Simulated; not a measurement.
# TiH2: a trial structure relaxed, part 2 of 2

The task: take a trial cell of TiH2 to zero force and stress.

DFT PBE, scalar-relativistic, plane waves, PAW. Earlier steps stand in the parts before.

### Step 4. Spin check on a coarse mesh

input.yaml reads:

```yaml
crystal:
  lattice:
    - [2.7358702176, 0.0, 0.0]
    - [0.0, 2.7358702176, 0.0]
    - [0.0, 0.0, 2.9824046559]
  atoms:
    - { symbol: Ti, position: [0.5, 0.5, 0.5], spin: 1.0 }
    - { symbol: H, position: [0.0, 0.0, 0.5] }
    - { symbol: H, position: [0.0, 0.0, 0.0] }
basis:
  ecutwfc: 420
kpoints:
  mp_grid: { grid: [6, 6, 6] }
hamiltonian:
  xc: pbe
scf:
  occupations: { method: gaussian, width: 0.1 }
  lower_state_search: "off"
output:
  forces: true
  stress: true
  eigenvalues: true
  populations: true
magnetization:
  spin_polarized: true
```

The run is started by

```sh
$ dft run input.yaml --threads 1 --pin off --max-ram 2048MiB --backend cpu --events-out ev --progress --plain --runs-dir out
```

The program printed, cut to the lines that bear on the results:

```text
[...]
SCF converged after 16 iterations
Magnetization: 0.0000 μB (7.0000 up, 7.0000 down)
Absolute magnetization: 0.0000 μB (∫|ρ↑−ρ↓|, with the PAW one-centre terms)
Spin contamination: 0.0000 ħ² per cell (⟨S²⟩ above its minimum at these occupations)
Per-site moments (μB) at R_I (Å): [(1.610016544981924e-8, 0.7980028581159011), (2.6461429913143898e-8, 0.615120960279375), (4.2202945987535526e-8, 0.615120960279375)]
Free energy (F): -2530.662619 eV
[...]
E sigma→0 (E₀):  -2530.661007 eV
Entropy (-TS):   -0.003226 eV (-1.075 meV/atom)
Fermi energy:    11.992796 eV
[...]
--- Forces (eV/Å), atoms counted from 1 ---
  atom   1  Ti     0.00000000     0.00000000     0.00000000
  atom   2  H     -0.00000000     0.00000000     0.00000000
  atom   3  H     -0.00000000    -0.00000000     0.00000000
[...]
--- Stress (GPa, compression-positive) ---
        0.188273       0.000000       0.000000
        0.000000       0.188273       0.000000
        0.000000       0.000000      -0.265480
  P = ⅓ Tr σ = 0.0370 GPa (0.370 kbar)
--- Band table (eV; the first three rows and the last of 80) ---
  k-point 0 ↑: bands = ["-45.0254", "-21.2850", "-20.9150", "-20.9150", "0.6345", "8.9499", "10.3634", "14.6030", "14.6030", "14.9641", "18.3566", "20.2471"]
[...]
--- Löwdin populations: 3 sites ---
  site symbol       q [e]    m [muB]
     0     Ti     11.7073     0.0000
     1      H      1.1528     0.0000
     2      H      1.0515     0.0000
  spilling = 0.006318 (of n_electrons = 14.000000)
```

It took 4.7 s on 1 thread of Arm Neoverse N1, shared host; peak memory 0.27 GiB.

Per atom:

```tsv
atom	Löwdin electrons
Ti1	11.71
H2	1.15
H3	1.05
```

The same cell is solved with trial moments on Ti. The largest site moment that stays is 0.00 μB and the cell's total 0.00 μB. The workflow keeps spin only above 0.25 μB on a site, so the next run goes without spin.

### Step 5. Full relaxation

The end of the coarse run is made exact in the group found at a tolerance of 0.06 Å and reduced to its primitive cell.

input.yaml reads:

```yaml
crystal:
  lattice:
    - [2.7358702176, 0.0, 0.0]
    - [0.0, 2.7358702176, 0.0]
    - [0.0, 0.0, 2.9824046559]
  atoms:
    - { symbol: Ti, position: [0.5, 0.5, 0.5] }
    - { symbol: H, position: [0.0, 0.0, 0.5] }
    - { symbol: H, position: [0.0, 0.0, 0.0] }
basis:
  ecutwfc: 420
kpoints:
  mp_grid: { grid: [16, 16, 16] }
hamiltonian:
  xc: pbe
scf:
  occupations: { method: gaussian, width: 0.1 }
output:
  forces: true
  stress: true
  eigenvalues: true
  write_density: true
  write_potential: true
  elf: true
  volumetric_format: npy
relax:
  adjacent_minimum: "off"
  f_tol: 0.01
  max_steps: 80
  cell: { stress_tol: 0.05 }
```

The run is started by

```sh
$ dft run input.yaml --threads 1 --pin off --max-ram 2048MiB --backend cpu --events-out ev --progress --plain --runs-dir out
```

The program printed:

```text
Warning: RAYON_NUM_THREADS=1 ignored (pool sized by the plan → 1); use --threads N
[... 9 set-up lines as earlier in the session ...]
Crystal: 3 atoms, lattice volume = 22.323 Å³
Basis set: ecut = 420 eV, 453 PW (Γ), exchange–correlation on 40×40×40 points (8 copies of the dense FFT grid, shifted against one another)
Bands: 11, of which v1, the nominal top of the filled ones, is band 7 counted from 1 (6 counted from 0)
[... 1 set-up line as earlier in the session ...]
Space group: P4/mmm (ITA 123), of the structure as read, at distance tolerance 2.8e-5 Å
k-points: 405 of 4096
[... 8 set-up lines as earlier in the session ...]
SCF iter   1: F=—  HF=-2530.640854 eV  |F-HF|=—  |Δ(HF+E_count)|=         —  Δρ=1.19e-2  dr2=3.20e-2  ethr=1.77e-3  ⟨swp⟩=4.2  Hψ=22586  notcnv=0
preconditioner: auto → none  [metal: Δε(μ)=0.003 eV  Ē_g=6.366 eV  σ=0.100 eV  W_gap=0.02  n_scr=6 (ndim 8)  ℏωp=19.3 eV  f_vac=0.000  D(μ)=0.88/eV (n_scr^D=6)  sad-step TF]
SCF iter   2: F=—  HF=-2530.635472 eV  |F-HF|=—  |Δ(HF+E_count)|=   5.38e-3  Δρ=6.35e-3  dr2=9.47e-3  ethr=2.29e-4  ⟨swp⟩=2.0  Hψ=8883  notcnv=0  defer=1
SCF iter   3: F=—  HF=-2530.633872 eV  |F-HF|=—  |Δ(HF+E_count)|=   1.60e-3  Δρ=5.59e-4  dr2=4.54e-5  ethr=6.77e-5  ⟨swp⟩=2.3  Hψ=6389  notcnv=0  defer=2
SCF iter   4: F=—  HF=-2530.633896 eV  |F-HF|=—  |Δ(HF+E_count)|=   2.39e-5  Δρ=1.56e-4  dr2=5.12e-6  ethr=3.24e-7  ⟨swp⟩=2.4  Hψ=7042  notcnv=0  defer=2
iter 5 did not close the SCF: its close was put off for the readings that it lacked (scf_convergence_deferred on its scf_iter line)
SCF iter   5: F=-2530.633895 eV  HF=-2530.633895 eV  |F-HF|=4.62e-8  |Δ(HF+E_count)|=   1.22e-6  Δρ=2.42e-5  dr2=5.86e-8  ethr=3.66e-8  ⟨swp⟩=2.9  Hψ=6959  notcnv=0  defer=2
SCF iter   6: F=-2530.633895 eV  HF=-2530.633895 eV  |F-HF|=8.79e-10  |Δ(HF+E_count)|=   5.62e-8  Δρ=3.27e-6  dr2=8.80e-10  ethr=4.18e-10  ⟨swp⟩=4.6  Hψ=21860  notcnv=0
SCF 1 converged in 6 iterations: F = -2530.633895 eV  dr2 = 8.80e-10
relax step   1: F+E_penalty+E_count = -2530.63389517 eV  Δ(F+E_penalty+E_count) = +0.000e0 eV  max|allowed force component| = 1.477e-29 eV/Å  Δτ_max = 0.0000 Å  P = -0.170 GPa  Ω = 22.323 Å³  (6 SCF iters, dr2 threshold 1.00e-7 eV, accepted)
Crystal: 3 atoms, lattice volume = 21.988 Å³
[... 2 set-up lines as earlier in the session ...]
iter 1 solved again at ethr=2.55e-5 eV; its pass at ethr=3.10e-3 eV (dr2=3.56e-3 eV) is discarded
SCF iter   1: F=—  HF=-2530.639346 eV  |F-HF|=—  |Δ(HF+E_count)|=         —  Δρ=3.59e-3  dr2=3.59e-3  ethr=2.55e-5  ⟨swp⟩=1.3  Hψ=30558  notcnv=0
preconditioner: auto → none  [metal: Δε(μ)=0.012 eV  Ē_g=6.358 eV  σ=0.100 eV  W_gap=0.07  n_scr=6 (ndim 8)  ℏωp=19.4 eV  f_vac=0.000  D(μ)=0.75/eV (n_scr^D=6)]
SCF iter   2: F=—  HF=-2530.638252 eV  |F-HF|=—  |Δ(HF+E_count)|=   1.09e-3  Δρ=9.40e-4  dr2=1.37e-4  ethr=2.55e-5  ⟨swp⟩=2.1  Hψ=5329  notcnv=0
SCF iter   3: F=—  HF=-2530.638225 eV  |F-HF|=—  |Δ(HF+E_count)|=   2.63e-5  Δρ=3.14e-4  dr2=6.83e-6  ethr=9.81e-7  ⟨swp⟩=2.0  Hψ=5163  notcnv=0
iter 4 did not close the SCF: its close was put off for the readings that it lacked (scf_convergence_deferred on its scf_iter line)
SCF iter   4: F=-2530.638231 eV  HF=-2530.638231 eV  |F-HF|=1.50e-8  |Δ(HF+E_count)|=   5.42e-6  Δρ=1.51e-5  dr2=1.88e-8  ethr=4.88e-8  ⟨swp⟩=2.4  Hψ=6089  notcnv=0
iter 5 did not close the SCF: its close was put off for the readings that it lacked (scf_convergence_deferred on its scf_iter line)
SCF iter   5: F=-2530.638231 eV  HF=-2530.638231 eV  |F-HF|=6.47e-10  |Δ(HF+E_count)|=   2.03e-8  Δρ=2.22e-6  dr2=8.56e-10  ethr=1.34e-10  ⟨swp⟩=2.6  Hψ=7037  notcnv=0
SCF iter   6: F=-2530.638231 eV  HF=-2530.638231 eV  |F-HF|=9.09e-13  |Δ(HF+E_count)|=  1.69e-10  Δρ=4.59e-7  dr2=2.32e-11  ethr=6.12e-12  ⟨swp⟩=3.9  Hψ=19614  notcnv=0
SCF 2 converged in 6 iterations: F = -2530.638231 eV  dr2 = 2.32e-11
relax step   2: F+E_penalty+E_count = -2530.63823093 eV  Δ(F+E_penalty+E_count) = -4.336e-3 eV  max|allowed force component| = 2.252e-30 eV/Å  Δτ_max = 0.0000 Å  P = +0.534 GPa  Ω = 21.988 Å³  energy of the carried Pulay correction = +5.191e-4 eV  (6 SCF iters, dr2 threshold 3.00e-7 eV, accepted)
Crystal: 3 atoms, lattice volume = 22.142 Å³
iter 1 solved again at ethr=1.25e-7 eV; its pass at ethr=3.10e-3 eV (dr2=1.75e-5 eV) is discarded
SCF iter   1: F=—  HF=-2530.638249 eV  |F-HF|=—  |Δ(HF+E_count)|=         —  Δρ=4.09e-4  dr2=2.32e-5  ethr=1.25e-7  ⟨swp⟩=2.0  Hψ=29087  notcnv=0
preconditioner: auto → none  [metal: Δε(μ)=0.027 eV  Ē_g=6.336 eV  σ=0.100 eV  W_gap=0.15  n_scr=6 (ndim 8)  ℏωp=19.3 eV  f_vac=0.000  D(μ)=0.74/eV (n_scr^D=6)]
SCF iter   2: F=—  HF=-2530.638226 eV  |F-HF|=—  |Δ(HF+E_count)|=   2.37e-5  Δρ=1.75e-4  dr2=3.22e-6  ethr=1.25e-7  ⟨swp⟩=2.2  Hψ=5466  notcnv=0
iter 3 did not close the SCF: its close was put off for the readings that it lacked (scf_convergence_deferred on its scf_iter line)
SCF iter   3: F=-2530.638227 eV  HF=-2530.638227 eV  |F-HF|=3.99e-8  |Δ(HF+E_count)|=   1.16e-6  Δρ=3.31e-5  dr2=1.02e-7  ethr=2.30e-8  ⟨swp⟩=2.3  Hψ=5366  notcnv=0
iter 4 did not close the SCF: its close was put off for the readings that it lacked (scf_convergence_deferred on its scf_iter line)
SCF iter   4: F=-2530.638227 eV  HF=-2530.638227 eV  |F-HF|=6.31e-10  |Δ(HF+E_count)|=   6.48e-8  Δρ=5.64e-6  dr2=3.28e-9  ethr=7.27e-10  ⟨swp⟩=2.9  Hψ=7236  notcnv=0
iter 5 did not close the SCF: its close was put off for the readings that it lacked (scf_convergence_deferred on its scf_iter line)
SCF iter   5: F=-2530.638227 eV  HF=-2530.638227 eV  |F-HF|=6.09e-11  |Δ(HF+E_count)|=   1.20e-9  Δρ=7.07e-7  dr2=9.39e-11  ethr=2.34e-11  ⟨swp⟩=2.1  Hψ=5735  notcnv=0
SCF iter   6: F=-2530.638227 eV  HF=-2530.638227 eV  |F-HF|=9.09e-13  |Δ(HF+E_count)|=  2.23e-11  Δρ=1.49e-7  dr2=2.65e-12  ethr=1.00e-12  ⟨swp⟩=3.6  Hψ=17681  notcnv=0
SCF 3 converged in 6 iterations: F = -2530.638227 eV  dr2 = 2.65e-12
relax step   3: F+E_penalty+E_count = -2530.63822687 eV  Δ(F+E_penalty+E_count) = +4.062e-6 eV  max|allowed force component| = 1.924e-29 eV/Å  Δτ_max = 0.0000 Å  P = -0.192 GPa  Ω = 22.142 Å³  energy of the carried Pulay correction = +3.228e-4 eV  (6 SCF iters, dr2 threshold 3.00e-7 eV, accepted)
Crystal: 3 atoms, lattice volume = 22.106 Å³
iter 1 solved again at ethr=2.84e-8 eV; its pass at ethr=3.10e-3 eV (dr2=3.97e-6 eV) is discarded
SCF iter   1: F=—  HF=-2530.638316 eV  |F-HF|=—  |Δ(HF+E_count)|=         —  Δρ=1.44e-4  dr2=4.18e-6  ethr=2.84e-8  ⟨swp⟩=2.3  Hψ=27903  notcnv=0
preconditioner: auto → none  [metal: Δε(μ)=0.027 eV  Ē_g=6.347 eV  σ=0.100 eV  W_gap=0.15  n_scr=6 (ndim 8)  ℏωp=19.3 eV  f_vac=0.000  D(μ)=0.74/eV (n_scr^D=6)]
SCF iter   2: F=—  HF=-2530.638292 eV  |F-HF|=—  |Δ(HF+E_count)|=   2.42e-5  Δρ=4.82e-5  dr2=2.94e-7  ethr=2.84e-8  ⟨swp⟩=2.1  Hψ=5359  notcnv=0
iter 3 did not close the SCF: its close was put off for the readings that it lacked (scf_convergence_deferred on its scf_iter line)
SCF iter   3: F=-2530.638292 eV  HF=-2530.638292 eV  |F-HF|=7.81e-9  |Δ(HF+E_count)|=   1.51e-9  Δρ=1.17e-5  dr2=1.16e-8  ethr=2.10e-9  ⟨swp⟩=2.0  Hψ=5380  notcnv=0
iter 4 did not close the SCF: its close was put off for the readings that it lacked (scf_convergence_deferred on its scf_iter line)
SCF iter   4: F=-2530.638292 eV  HF=-2530.638292 eV  |F-HF|=1.18e-10  |Δ(HF+E_count)|=   8.95e-9  Δρ=1.51e-6  dr2=1.92e-10  ethr=8.30e-11  ⟨swp⟩=2.5  Hψ=5921  notcnv=0
iter 5 did not close the SCF: its close was put off for the readings that it lacked (scf_convergence_deferred on its scf_iter line)
SCF iter   5: F=-2530.638292 eV  HF=-2530.638292 eV  |F-HF|=9.09e-13  |Δ(HF+E_count)|=  1.40e-10  Δρ=8.50e-8  dr2=1.10e-12  ethr=1.37e-12  ⟨swp⟩=2.6  Hψ=6719  notcnv=0
SCF iter   6: F=-2530.638292 eV  HF=-2530.638292 eV  |F-HF|=0.00e0  |Δ(HF+E_count)|=  4.55e-13  Δρ=2.85e-8  dr2=1.34e-13  ethr=1.00e-12  ⟨swp⟩=3.2  Hψ=16137  notcnv=0
SCF 4 converged in 6 iterations: F = -2530.638292 eV  dr2 = 1.34e-13
relax step   4: F+E_penalty+E_count = -2530.63829213 eV  Δ(F+E_penalty+E_count) = -6.526e-5 eV  max|allowed force component| = 6.327e-30 eV/Å  Δτ_max = 0.0000 Å  P = +0.001 GPa  Ω = 22.106 Å³  energy of the carried Pulay correction = +3.665e-4 eV  (6 SCF iters, dr2 threshold 1.20e-7 eV, accepted)
Initial wavefunctions: pseudopotential atomic-orbital guess (no wavefunctions were taken with the density)
iter 1 solved again at ethr=2.80e-9 eV; its pass at ethr=3.10e-3 eV (dr2=3.92e-7 eV) is discarded
SCF iter   1: F=—  HF=-2530.637965 eV  |F-HF|=—  |Δ(HF+E_count)|=         —  Δρ=7.00e-5  dr2=1.20e-7  ethr=2.80e-9  ⟨swp⟩=2.9  Hψ=35001  notcnv=0
preconditioner: auto → none  [metal: Δε(μ)=0.027 eV  Ē_g=6.346 eV  σ=0.100 eV  W_gap=0.15  n_scr=6 (ndim 8)  ℏωp=19.3 eV  f_vac=0.000  D(μ)=0.74/eV (n_scr^D=6)]
SCF iter   2: F=—  HF=-2530.637943 eV  |F-HF|=—  |Δ(HF+E_count)|=   2.27e-5  Δρ=3.56e-5  dr2=2.93e-8  ethr=8.55e-10  ⟨swp⟩=2.0  Hψ=5109  notcnv=0
SCF iter   3: F=—  HF=-2530.637943 eV  |F-HF|=—  |Δ(HF+E_count)|=   1.63e-7  Δρ=1.67e-6  dr2=3.01e-10  ethr=2.09e-10  ⟨swp⟩=2.0  Hψ=5305  notcnv=0
iter 4 did not close the SCF: its close was put off for the readings that it lacked (scf_convergence_deferred on its scf_iter line)
SCF iter   4: F=-2530.637943 eV  HF=-2530.637943 eV  |F-HF|=7.73e-12  |Δ(HF+E_count)|=  1.53e-10  Δρ=3.51e-7  dr2=8.47e-12  ethr=2.15e-12  ⟨swp⟩=2.1  Hψ=6672  notcnv=0
iter 5 did not close the SCF: its close was put off for the readings that it lacked (scf_convergence_deferred on its scf_iter line)
SCF iter   5: F=-2530.637943 eV  HF=-2530.637943 eV  |F-HF|=4.55e-13  |Δ(HF+E_count)|=  9.55e-12  Δρ=3.14e-8  dr2=1.09e-13  ethr=1.00e-12  ⟨swp⟩=1.0  Hψ=4455  notcnv=0
iter 6 did not close the SCF: its close was put off for the readings that it lacked (scf_convergence_deferred on its scf_iter line)
SCF iter   6: F=-2530.637943 eV  HF=-2530.637943 eV  |F-HF|=0.00e0  |Δ(HF+E_count)|=  9.09e-13  Δρ=9.35e-9  dr2=1.15e-14  ethr=1.00e-12  ⟨swp⟩=1.0  Hψ=4455  notcnv=0
iter 7 did not close the SCF: its close was put off for the readings that it lacked (scf_convergence_deferred on its scf_iter line)
SCF iter   7: F=-2530.637943 eV  HF=-2530.637943 eV  |F-HF|=9.09e-13  |Δ(HF+E_count)|=  4.55e-13  Δρ=1.26e-9  dr2=2.12e-16  ethr=1.00e-12  ⟨swp⟩=1.0  Hψ=4455  notcnv=0
SCF iter   8: F=-2530.637943 eV  HF=-2530.637943 eV  |F-HF|=9.09e-13  |Δ(HF+E_count)|=    0.00e0  Δρ=5.08e-10  dr2=3.17e-17  ethr=1.00e-12  ⟨swp⟩=1.3  Hψ=10680  notcnv=0
SCF 5 converged in 8 iterations: F = -2530.637943 eV  dr2 = 3.17e-17
relax step   5: F+E_penalty+E_count = -2530.63794296 eV  Δ(F+E_penalty+E_count) = +3.492e-4 eV  max|allowed force component| = 2.112e-30 eV/Å  Δτ_max = 0.0000 Å  P = -0.003 GPa  Ω = 22.106 Å³  stress off target by 2.14e-2 GPa  SCF on the basis re-selected at this cell (its energy is not comparable with the rows above)  (8 SCF iters)
basis re-selected at this cell: Δ(F+E_penalty+E_count) = +3.492e-4 eV, ΔP = -0.003 GPa vs the last step (what re-selecting the basis moved, of the pressure what is left beyond the Pulay correction that the steps carried, after the strain that the cell walked since its last selection, with what the two solves' SCF thresholds leave and, on support functions, any second-order correction that the steps lacked; it is no measure of the basis error at this ecutwfc). This SCF's stress stands 2.14e-2 GPa from its target on what of the cell is left free (relax.cell.stress_tol is 5.00e-2 GPa) and its largest allowed force component is 2.11e-30 eV/Å (relax.f_tol is 1.00e-2 eV/Å): within both
SCF converged after 8 iterations
Free energy (F): -2530.637943 eV
Harris-Foulkes:  -2530.637943 eV  (|F-HF|=9.09e-13)
Internal energy: -2530.634248 eV  (E = F + TS)
E sigma→0 (E₀):  -2530.636096 eV
Entropy (-TS):   -0.003695 eV (-1.232 meV/atom)
Fermi energy:    12.048663 eV
--- Per-component energies (eV) ---
  E_band       = -168.655321
  E_kinetic    = 301.843488
  E_local      = -906.936682  (includes V_loc(G=0)·N_el)
  E_nonlocal   = 12.002548
  E_hartree    = 372.168024
  E_xc         = -116.250759
  E_vxc        = -146.415118  (∫ρ·V_xc dr)
  E_paw        = -1049.435423  (= ΣΔE_a)
  E_vpaw       = -173.483716  (= ΣTr[D̂ρ^β])
  E_aug_tail   = -0.001889  (compensation charges beyond the density's cutoff)
  E_ewald      = -1144.023556
  E_smearing   = -0.003695  (= −TS)
  E_closure    = 0.000000  (closes the sum)
  Σ components = -2530.637943   (vs F -2530.637943, Δ=0.00e0)
--- Forces (eV/Å), atoms counted from 1 ---
  atom   1  Ti     0.00000000    -0.00000000     0.00000000
  atom   2  H      0.00000000    -0.00000000     0.00000000
  atom   3  H     -0.00000000    -0.00000000     0.00000000
  max |Σ_I F_I| component: 3.23e-30 eV/Å
--- Stress (GPa, compression-positive) ---
        0.006459       0.000000       0.000000
        0.000000       0.006459       0.000000
        0.000000       0.000000      -0.021417
  P = ⅓ Tr σ = -0.0028 GPa (-0.028 kbar)
--- Band table (eV; the first three rows and the last of 405) ---
  k-point 0: bands = ["-44.8890", "-21.0909", "-20.8063", "-20.8063", "0.6596", "9.2109", "10.4739", "14.7856", "14.7856", "15.0330", "18.7313"]
  k-point 1: bands = ["-44.8874", "-21.1052", "-20.8052", "-20.8052", "0.7288", "9.1848", "10.4910", "14.7271", "14.7271", "15.0367", "17.9670"]
  k-point 2: bands = ["-44.8830", "-21.1455", "-20.8020", "-20.8020", "0.9346", "9.0755", "10.5400", "14.5665", "14.5665", "15.0473", "16.8611"]
  k-point 404: bands = ["-44.6863", "-21.3050", "-21.3050", "-21.2844", "5.1531", "9.1759", "10.3815", "10.3815", "15.6373", "16.2266", "19.3420"]
--- Relaxed structure (4 steps of the walk, 4 accepted, 1 SCFs on fresh bases) ---
  F+E_penalty+E_count = -2530.63794296 eV   max|allowed force component| = 2.112e-30 eV/Å   (the final SCF, on the basis selected at the relaxed cell)
  cell:  # Å, volume = 22.1057 Å³
    - [2.7479455544723845, -1.1695805677985712e-35, 0.0]
    - [-1.1695805677985712e-35, 2.7479455544723845, 0.0]
    - [0.0, 0.0, 2.927442024885821]
  atoms:
    - { symbol: Ti, position: [0.5, 0.5, 0.5] }
    - { symbol: H, position: [4.033076411569669e-36, 1.3749124130351144e-37, 0.5] }
    - { symbol: H, position: [-6.966222892711245e-36, 6.874562065175572e-38, 0.0] }
```

Run time: 51 s. Hardware: 1 thread of Arm Neoverse N1, shared host; peak memory 0.4 GiB.

Step by step:

```
step  E - E(step 1) (eV/cell)  largest force component (eV/Å)  pressure (GPa)  volume (Å³)
   1                   0.0000                          0.0000           -0.17        22.32
   2                  -0.0043                          0.0000            0.53        21.99
   3                  -0.0043                          0.0000           -0.19        22.14
   4                  -0.0044                          0.0000            0.00        22.11
   5                  -0.0040                          0.0000            0.00        22.11
```

Step 1 is the start. Step 5 repeats the geometry before it on a plane-wave basis chosen anew for that cell, so its energy need not be comparable with the rows above.

|  | before | after | change |
| --- | --- | --- | --- |
| a (Å) | 2.736 | 2.748 | +0.4 % |
| b (Å) | 2.736 | 2.748 | +0.4 % |
| c (Å) | 2.982 | 2.927 | -1.8 % |
| volume (Å³/atom) | 7.44 | 7.37 | -1.0 % |
| shortest distance (Å) | 1.491 | 1.464 | -1.8 % |
| space group (0.01 Å) | P4/mmm | P4/mmm | same |

The run keeps the 16 symmetry operations of the start, so it could not have lowered the symmetry.

Density in a lattice plane of the grid's cell (edges 2.75 and 2.75 Å, at 0.500 of the third edge), which holds Ti and H.

Ten even steps from '0' (0.27 e/Å³) to '9' (10.15 e/Å³):
```
100000000000000000000000
000000000000000000000000
000000000000000000000000
000000000000000000000000
000000000112221100000000
000000001233433210000000
000000012456665421000000
000000124578887542100000
000000235789998753200000
000001236799999763210000
000000235789998753200000
000000124578887542100000
000000012456665421000000
000000001233433210000000
000000000112221100000000
000000000000000000000000
000000000000000000000000
000000000000000000000000
100000000000000000000000
110000000000000000000001
```
Columns run along the first of these edges and rows up along the second, over one cell in 24 and 20 even steps from the bottom left corner. Atoms in the plane (fractional): Ti at (0.50, 0.50), H at (0.00, 0.00).

ELF in the same plane.

Values, 12 rows by 12 columns:
```
0.98 0.95 0.79 0.45 0.26 0.26 0.30 0.26 0.26 0.45 0.79 0.95
0.87 0.79 0.49 0.20 0.17 0.32 0.43 0.32 0.17 0.20 0.49 0.79
0.58 0.45 0.20 0.13 0.29 0.55 0.67 0.55 0.29 0.13 0.20 0.45
0.37 0.26 0.17 0.29 0.49 0.59 0.60 0.59 0.49 0.29 0.17 0.26
0.34 0.26 0.32 0.55 0.59 0.36 0.19 0.36 0.59 0.55 0.32 0.26
0.36 0.30 0.43 0.67 0.60 0.19 0.00 0.19 0.60 0.67 0.43 0.30
0.34 0.26 0.32 0.55 0.59 0.36 0.19 0.36 0.59 0.55 0.32 0.26
0.37 0.26 0.17 0.29 0.49 0.59 0.60 0.59 0.49 0.29 0.17 0.26
0.58 0.45 0.20 0.13 0.29 0.55 0.67 0.55 0.29 0.13 0.20 0.45
0.87 0.79 0.49 0.20 0.17 0.32 0.43 0.32 0.17 0.20 0.49 0.79
0.98 0.95 0.79 0.45 0.26 0.26 0.30 0.26 0.26 0.45 0.79 0.95
1.00 0.98 0.87 0.58 0.37 0.34 0.36 0.34 0.37 0.58 0.87 0.98
```
Columns run along the first of these edges and rows up along the second, over one cell in 12 and 12 even steps from the bottom left corner. Atoms in the plane (fractional): Ti at (0.50, 0.50), H at (0.00, 0.00).

Both are smooth fields of the valence electrons: close to the nuclei they are not physical.

Maxima of ELF outside the ion cores: 1.00 at H.

### Step 6. Outcome

What follows sums up all 2 parts. Changes of volume or cell count from the first structure of part 1.

| quantity | value |
| --- | --- |
| symmetry at the end (tolerance 0.05 Å) | space group P4/mmm (No. 123) |
| conventional cell | a = 2.748 Å, b = 2.748 Å, c = 2.927 Å, α = 90.00°, β = 90.00°, γ = 90.00° |
| volume | 7.37 Å³/atom |
| energy over the elements (uncorrected; H, N, O, F and Cl as molecules) | +0.26 eV/atom |
| gap on the mesh | none (metal) |

In words: The space group P4/mmm (No. 123) is kept, and the volume per atom shrinks by 7.5 % from the first guess. The formation energy is positive, so the separate elements lie lower. No finished test with a distortion of lower symmetry is shown, so the end may be a saddle point. Other magnetic orders were not searched.
